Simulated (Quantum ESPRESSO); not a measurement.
**TiO: single point with PBE**

TiO:

```
CELL_PARAMETERS angstrom
3.00939 0.00000 0.00000
0.00000 3.00939 0.00000
0.00000 0.00000 3.68042
ATOMIC_POSITIONS crystal
Ti 0.01078 0.99429 0.99066
O 0.00001 0.01803 0.49817
```

The cell was built by a generator and needn't be a form met in nature.

The cell isn't the ideal one: atoms moved at random, drawn with an rms of 0.05 Å.

| Item | Value |
| --- | --- |
| Program | Quantum ESPRESSO 7.5 |
| Task | single point |
| Functional | PBE |
| Potentials or basis | SSSP 1.3 efficiency PBE |
| Cutoff | 748 eV |
| Density cutoff | 5987 eV |
| k mesh | 9 × 9 × 7 |
| Occupations | fermi-dirac, width 0.05 eV |
| Spin | no spin polarisation |

| Property | Result |
| --- | --- |
| Pressure | -0.3 GPa |
| Largest force | 0.365 eV/Å |
| Band gap on the k mesh | none (metal or under the smearing width) |

Forces in eV/Å, atoms in the order of the input:
```
Ti   0.079 -0.174  0.310
O   -0.079  0.174 -0.310
```

Stress tensor (GPa, compression positive):
```
 0.11 -0.04  0.02
-0.04  0.09 -0.05
 0.02 -0.05 -1.13
```

Levels at points of the mesh, in eV from the Fermi level:
| k point | band 5 | band 6 | band 7 | band 8 | band 9 | band 10 | band 11 | band 12 | band 13 | band 14 |
| --- | --- | --- | --- | --- | --- | --- | --- | --- | --- | --- |
| (0.00, 0.00, 0.00) | -18.32 | -2.85 | -2.67 | -1.88 | -1.83 | -0.53 | 1.99 | 2.03 | 2.40 | 5.46 |

It took 100 s on 1 thread of Arm Neoverse V1, on a shared host, peak memory 0.26 GiB.

Caveat: semilocal functionals often make such compounds metallic where correlation or magnetic order opens a gap, which also shifts bond lengths.
